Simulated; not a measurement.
SbPt, settings compared

Run with:

```bash
dft run input.yaml --threads 1 --pin off --max-ram 2560MiB --backend cpu --events-out ev --progress --plain --runs-dir out
```

Input:

```yaml
crystal:
  lattice:
    - [0.0, 2.900574, 2.900574]
    - [2.900574, 0.0, 2.900574]
    - [2.900574, 2.900574, 0.0]
  atoms:
    - { symbol: Pt, position: [0.0, 0.0, 0.0] }
    - { symbol: Sb, position: [0.5, 0.5, 0.5] }
  symmetry: { tolerance: 0.0003 }
kpoints:
  mp_grid: { grid: [5, 5, 5], shift: [0, 0, 0] }
magnetization:
  spin_polarized: false
scf:
  occupations: { method: fermi_dirac }
hamiltonian:
  pseudopotentials: { kind: paw }
  xc: pbe
basis:
  ecutwfc: 420
output:
  forces: true
  stress: true
  eigenvalues: true
relax:
  max_steps: 40
  cell: {}
```

Origin of the cell: a known structure type with other elements, at an estimated volume, so it need not be a known compound.

The smearing width isn't typed, so it takes its default of 0.1 eV.

Output of this run (shortened):

```
Pseudopotentials: kind: paw
Pseudopotential: Pt, paw, valence charge 18, recommended cutoff 420 eV (normal), Pt.paw
Pseudopotential: Sb, paw, valence charge 15, recommended cutoff 420 eV (normal), Sb.paw
Functional definition: PBE
  exchange = pbe_x(kappa = kappa, mu = beta*pi^2/3)
  correlation = pbe_c(beta = beta)
Crystal: 2 atoms, lattice volume = 48.807 Å³
Basis set: ecut = 420 eV, 941 PW (Γ), exchange–correlation on 60×60×60 points (8 copies of the dense FFT grid, shifted against one another)
Bands: 21, of which v1, the nominal top of the filled ones, is band 17 counted from 1 (16 counted from 0)
Symmetry: 48 space group operations
Space group: Fm-3m (ITA 225), of the structure as read, at distance tolerance 1.1e-3 Å
k-points: 10 of 125
[… 4 lines left out …]
Initial density: superposition of atomic densities (neutral atoms: chi_scale 0, normalization atom), corrected by the library's trained network
Functional: x = pbe(κ = 0.804, μ = 0.219515), c = pbe(β = 0.066725)
SCF iter   1: F=—  HF=-19007.778006 eV  Δρ=3.37e-3  dr2=8.05e-3
SCF iter   2: F=—  HF=-19007.776530 eV  Δρ=1.10e-3  dr2=3.26e-4
SCF iter   3: F=—  HF=-19007.776612 eV  Δρ=6.06e-4  dr2=1.12e-4
SCF iter   4: F=—  HF=-19007.776641 eV  Δρ=1.05e-4  dr2=9.43e-6
SCF iter   5: F=—  HF=-19007.776636 eV  Δρ=2.61e-5  dr2=3.35e-7
SCF iter   6: F=-19007.776636 eV  HF=-19007.776636 eV  Δρ=7.16e-6  dr2=2.18e-8
relax step   1: F+E_penalty+E_count = -19007.776636 eV  Δ(F+E_penalty+E_count) = +0.000e0 eV  max|allowed force component| = 0.0 eV/Å  Δτ_max = 0.0000 Å  P = -11.472 GPa  Ω = 48.807 Å³  (6 SC […]
relax step   2: F+E_penalty+E_count = -19008.040775 eV  Δ(F+E_penalty+E_count) = -2.641e-1 eV  max|allowed force component| = 0.0 eV/Å  Δτ_max = 0.0000 Å  P = +1.486 GPa  Ω = 42.011 Å³  energ […]
relax step   3: F+E_penalty+E_count = -19008.042518 eV  Δ(F+E_penalty+E_count) = -1.743e-3 eV  max|allowed force component| = 0.0 eV/Å  Δτ_max = 0.0000 Å  P = -0.525 GPa  Ω = 42.692 Å³  energ […]
relax step   4: F+E_penalty+E_count = -19008.042881 eV  Δ(F+E_penalty+E_count) = -3.630e-4 eV  max|allowed force component| = 0.0 eV/Å  Δτ_max = 0.0000 Å  P = -0.013 GPa  Ω = 42.513 Å³  energ […]
relax step   5: F+E_penalty+E_count = -19008.040464 eV  Δ(F+E_penalty+E_count) = +2.417e-3 eV  max|allowed force component| = 0.0 eV/Å  Δτ_max = 0.0000 Å  P = +0.000 GPa  Ω = 42.513 Å³  stress off target by 2.77e-4 GPa […]
SCF 5 converged in 6 iterations: F = -19008.040464 eV  dr2 = 6.98e-12
basis re-selected at this cell: Δ(F+E_penalty+E_count) = +2.417e-3 eV, ΔP = +0.013 GPa vs the last step (what re-selecting the basis moved, of the pressure what is left beyond the Pulay corre […]
SCF converged after 6 iterations
Free energy (F): -19008.040464 eV
Harris-Foulkes:  -19008.040464 eV  (|F-HF|=1.09e-11)
Internal energy: -19007.989453 eV  (E = F + TS)
E sigma→0 (E₀):  -19008.014958 eV
Entropy (-TS):   -0.051011 eV (-25.506 meV/atom)
Fermi energy:    15.524526 eV
--- Per-component energies (eV) ---
  E_band       = -358.200388
  E_kinetic    = 847.151313
  E_local      = -3319.598888  (includes V_loc(G=0)·N_el)
  E_nonlocal   = 564.226066
  E_hartree    = 1368.982342
  E_xc         = -400.797610
  E_vxc        = -399.899195  (∫ρ·V_xc dr)
  E_paw        = -14032.112788  (= ΣΔE_a)
  E_vpaw       = -788.044504  (= ΣTr[D̂ρ^β])
  E_aug_tail   = 0.000195  (compensation charges beyond the density's cutoff)
  E_ewald      = -4035.840083
  E_smearing   = -0.051011  (= −TS)
  Σ components = -19008.040464   (vs F -19008.040464, Δ=0.00e0)
--- Forces (eV/Å), atoms counted from 1 ---
  atom   1  Pt     0.000000    -0.000000     0.000000
  atom   2  Sb     0.000000    -0.000000     0.000000
  max |Σ_I F_I| component: 0.0 eV/Å
--- Stress (GPa, compression-positive) ---
        0.000277       0.000000       0.000000
        0.000000       0.000277       0.000000
        0.000000       0.000000       0.000277
  P = ⅓ Tr σ = 0.0003 GPa (0.003 kbar)
--- Relaxed structure (4 steps of the walk, 4 accepted, 1 SCFs on fresh bases) ---
  F+E_penalty+E_count = -19008.040464 eV   max|allowed force component| = 0.0 eV/Å   (the final SCF, on the basis selected at the relaxed cell)
  cell:  # Å, volume = 42.5125 Å³
    - [0.0, 2.770102, 2.770102]
    - [2.770102, 0.0, 2.770102]
    - [2.770102, 2.770102, 0.0]
  atoms:
    - { symbol: Pt, position: [0.0, 0.0, 0.0] }
    - { symbol: Sb, position: [0.5, 0.5, 0.5] }
```

The same input was run again with these changes:

1. `scf.convergence.dr2_threshold` default → 1.0e-11; `basis.ecutwfc` 420 → "200 eV"
2. `kpoints.mp_grid.grid` [5, 5, 5] → [3, 3, 3]
3. `basis.ecutwfc` 420 → "22.0 Ry"; `kpoints.mp_grid.grid` [5, 5, 5] → [3, 3, 3]; `kpoints.mp_grid.shift` [0, 0, 0] → [0.5, 0.5, 0.5]
4. `scf.mixing.preconditioner` default → kerker

```tsv
run	end	SCF iterations	volume (Å³/atom)	max force component (eV/Å)	moment (μB)	ΔE(σ→0) (meV/atom)
base	converged	27	21.26	0.000	–	0
1	relaxation steps ran out	314	–	–	–	–
2	converged	30	21.13	0.000	–	-29.97
3	relaxation steps ran out	210	–	–	–	–
4	converged	27	21.26	0.000	–	0.00
```

Energies are compared only where functional, datasets, charge and starting cell are the same.

Not properties of the system: run 2 (too coarse or loose: `kpoints.mp_grid.grid` = [3, 3, 3]).

Caveats of the base run: no moments, though an odd count or open d shells may carry them; no spin-orbit coupling, though heavy elements are present; the k mesh is coarse if the cell is a metal; the relaxation held the start's symmetry, so the end may be a saddle point.

Time of the base run: 3.9 s on 1 thread of Arm Neoverse V2 (shared host), peak memory 0.3 GiB, from the program's own first density.
